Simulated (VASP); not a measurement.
# Nb: Hubbard U by linear response

Nb, Im-3m (no. 229), 27 atoms in the cell. PBE, linear-response Hubbard U; PAW potentials Nb_sv (PBE set).

Shifted element: Nb; Shifted shell (l): 2; Cell repeated: 3 × 3 × 3; Shifts (eV): -0.2, -0.1, 0.1, 0.2.

## Input

INCAR.step1:
```
PREC     = Accurate       # precision mode
ENCUT    = 450            # plane-wave cutoff, eV
EDIFF    = 1E-7           # SCF threshold, eV
NELM     = 200            # most SCF steps
ALGO     = Normal         # electronic algorithm
ISMEAR   = 1              # smearing method
SIGMA    = 0.1            # smearing width, eV
LREAL    = False          # projectors in reciprocal space
LASPH    = True           # aspherical terms in the spheres
LMAXMIX  = 4              # l up to which the mixer works
LORBIT   = 11             # projections on sites
LWAVE    = True           # write WAVECAR
LCHARG   = True           # write CHGCAR
GGA      = PE             # functional
ISPIN    = 2              # spin polarisation
MAGMOM   = 0 0 0 0 0 0 0 0 0 0 0 0 0 0 0 0 0 0 0 0 0 0 0 0 0 0 0 # initial moments
AMIX     = 0.2          
BMIX     = 1E-4         
AMIX_MAG = 0.8          
BMIX_MAG = 1E-4          
```

INCAR.step2, as INCAR.step1 but for:
```
- LWAVE = True
- LCHARG = True
+ LWAVE = False
+ LCHARG = False
+ LDAU = True
+ LDAUTYPE = 3
+ LDAUL = 2 -1
+ LDAUU = -0.2 0
+ LDAUJ = -0.2 0
+ LDAUPRINT = 1
+ ISTART = 1
+ ICHARG = 11
```

INCAR.step3, as INCAR.step2 but for:
```
- ICHARG = 11
+ ICHARG = 1
```

INCAR.step4, as INCAR.step3 but for:
```
- LDAUU = -0.2 0
- LDAUJ = -0.2 0
- ICHARG = 1
+ LDAUU = -0.1 0
+ LDAUJ = -0.1 0
+ ICHARG = 11
```

INCAR.step5, as INCAR.step4 but for:
```
- ICHARG = 11
+ ICHARG = 1
```

INCAR.step6, as INCAR.step5 but for:
```
- LDAUU = -0.1 0
- LDAUJ = -0.1 0
- ICHARG = 1
+ LDAUU = 0.1 0
+ LDAUJ = 0.1 0
+ ICHARG = 11
```

INCAR.step7, as INCAR.step6 but for:
```
- ICHARG = 11
+ ICHARG = 1
```

INCAR.step8, as INCAR.step7 but for:
```
- LDAUU = 0.1 0
- LDAUJ = 0.1 0
- ICHARG = 1
+ LDAUU = 0.2 0
+ LDAUJ = 0.2 0
+ ICHARG = 11
```

INCAR.step9, as INCAR.step8 but for:
```
- ICHARG = 11
+ ICHARG = 1
```

KPOINTS:
```
k-points
0
Gamma
  4 4 4
```

POSCAR:
```
Nb
1.0
   -4.9918500000      4.9918500000      4.9918500000
    4.9918500000     -4.9918500000      4.9918500000
    4.9918500000      4.9918500000     -4.9918500000
Nb Nb
1 26
Direct
    0.0000000000      0.0000000000      0.0000000000
    0.0000000000      0.0000000000      0.3333333333
    0.0000000000      0.0000000000      0.6666666667
    0.0000000000      0.3333333333      0.0000000000
    0.0000000000      0.3333333333      0.3333333333
    0.0000000000      0.3333333333      0.6666666667
    0.0000000000      0.6666666667      0.0000000000
    0.0000000000      0.6666666667      0.3333333333
    0.0000000000      0.6666666667      0.6666666667
    0.3333333333      0.0000000000      0.0000000000
    0.3333333333      0.0000000000      0.3333333333
    0.3333333333      0.0000000000      0.6666666667
    0.3333333333      0.3333333333      0.0000000000
    0.3333333333      0.3333333333      0.3333333333
    0.3333333333      0.3333333333      0.6666666667
    0.3333333333      0.6666666667      0.0000000000
    0.3333333333      0.6666666667      0.3333333333
    0.3333333333      0.6666666667      0.6666666667
    0.6666666667      0.0000000000      0.0000000000
    0.6666666667      0.0000000000      0.3333333333
    0.6666666667      0.0000000000      0.6666666667
    0.6666666667      0.3333333333      0.0000000000
    0.6666666667      0.3333333333      0.3333333333
    0.6666666667      0.3333333333      0.6666666667
    0.6666666667      0.6666666667      0.0000000000
    0.6666666667      0.6666666667      0.3333333333
    0.6666666667      0.6666666667      0.6666666667
```

Commands (each step's output is kept before the next begins):
```
cat potpaw_PBE.64/Nb_sv/POTCAR potpaw_PBE.64/Nb_sv/POTCAR > POTCAR
cp INCAR.step1 INCAR
mpirun -np 4 vasp_std > vasp.out
cp CHGCAR CHGCAR.0
cp WAVECAR WAVECAR.0
cp INCAR.step2 INCAR
mpirun -np 4 vasp_std > vasp.out
cp CHGCAR.0 CHGCAR
cp WAVECAR.0 WAVECAR
cp INCAR.step3 INCAR
mpirun -np 4 vasp_std > vasp.out
cp CHGCAR.0 CHGCAR
cp WAVECAR.0 WAVECAR
cp INCAR.step4 INCAR
mpirun -np 4 vasp_std > vasp.out
cp CHGCAR.0 CHGCAR
cp WAVECAR.0 WAVECAR
cp INCAR.step5 INCAR
mpirun -np 4 vasp_std > vasp.out
cp CHGCAR.0 CHGCAR
cp WAVECAR.0 WAVECAR
cp INCAR.step6 INCAR
mpirun -np 4 vasp_std > vasp.out
cp CHGCAR.0 CHGCAR
cp WAVECAR.0 WAVECAR
cp INCAR.step7 INCAR
mpirun -np 4 vasp_std > vasp.out
cp CHGCAR.0 CHGCAR
cp WAVECAR.0 WAVECAR
cp INCAR.step8 INCAR
mpirun -np 4 vasp_std > vasp.out
cp CHGCAR.0 CHGCAR
cp WAVECAR.0 WAVECAR
cp INCAR.step9 INCAR
mpirun -np 4 vasp_std > vasp.out
```

## Result

- U (eV): 1.6
- Bare response (electrons/eV): 0.914
- Relaxed response (electrons/eV): 0.368

Electrons in the shifted shell, density kept fixed:

| Shift (eV) | Electrons |
|---|---|
| -0.20 | 2.309 |
| -0.10 | 2.396 |
| 0.00 | 2.485 |
| 0.10 | 2.578 |
| 0.20 | 2.675 |

Electrons in the shifted shell, density relaxed:

| Shift (eV) | Electrons |
|---|---|
| -0.20 | 2.414 |
| -0.10 | 2.449 |
| 0.00 | 2.485 |
| 0.10 | 2.523 |
| 0.20 | 2.561 |

Limits: The slopes are limited by the printed digits (0.001 electrons) and by how far each density was converged; images of the shifted atom lie 8.6 Å apart, and larger cells weren't run.

VASP 6.6.1 took 3317 s on 4 cores (AMD EPYC 7R13 (Zen 3)), a shared host.
